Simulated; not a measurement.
## Is this Cd2SeS stable against decomposition?

These are results of an electronic-structure code, DFT PBE, scalar-relativistic, plane waves, PAW, not measurements. All cells share a 420 eV cutoff and Γ-centred k meshes spaced at most about 0.3 Å⁻¹ (about 0.25 or finer for metals, 2π included). No spin polarisation.

The zero of energy is the elements' standard structures at the same level; no fitted shifts are applied.

These are static total energies at zero pressure. Weakly bound directions are ill-defined at this level, which has no dispersion term (Cd2SeS I-4m2). The reference forms of S and Se are held partly by dispersion forces, which this level lacks.

The competitors are the elements and 6 reference phases of this chemical system (from databases or known types: Cd2S, Cd2SeS, CdS, CdS2, CdSe, CdSe2), relaxed at the same level; other known phases may be missing.

The candidate was reached from: random cell.

```cif
data_structure
_symmetry_space_group_name_H-M 'I-4m2'
_symmetry_Int_Tables_number 119
_cell_length_a 5.2926
_cell_length_b 5.2926
_cell_length_c 11.8583
_cell_angle_alpha 90.000
_cell_angle_beta 90.000
_cell_angle_gamma 90.000
_cell_volume 332.17
loop_
_atom_site_label
_atom_site_type_symbol
_atom_site_symmetry_multiplicity
_atom_site_Wyckoff_symbol
_atom_site_fract_x
_atom_site_fract_y
_atom_site_fract_z
_atom_site_occupancy
Cd1 Cd 4 e 0.50000 0.50000 0.22356 1
Se1 Se 2 d 0.50000 0.00000 0.25000 1
S1 S 2 c 0.00000 0.50000 0.25000 1
```

Problem. Into what would it decompose?

Solution. Its formation energy is -0.211 eV/atom. The lowest competing mixture at this composition is this:

```json
{"phase": "CdS", "space group": "P6_3mc (No. 186)", "source": "COD", "share of atoms": "0.5000", "ΔE_f (eV/atom)": "-0.660"}
{"phase": "CdSe", "space group": "F-43m (No. 216)", "source": "Materials Project", "share of atoms": "0.5000", "ΔE_f (eV/atom)": "-0.633"}
```

The mixture lies at -0.647 eV/atom, and the candidate lies 0.44 eV/atom above it. The candidate matches no cell in the subsets of the Crystallography Open Database and the Materials Project at hand. The margin is far too high for a likely synthesis.
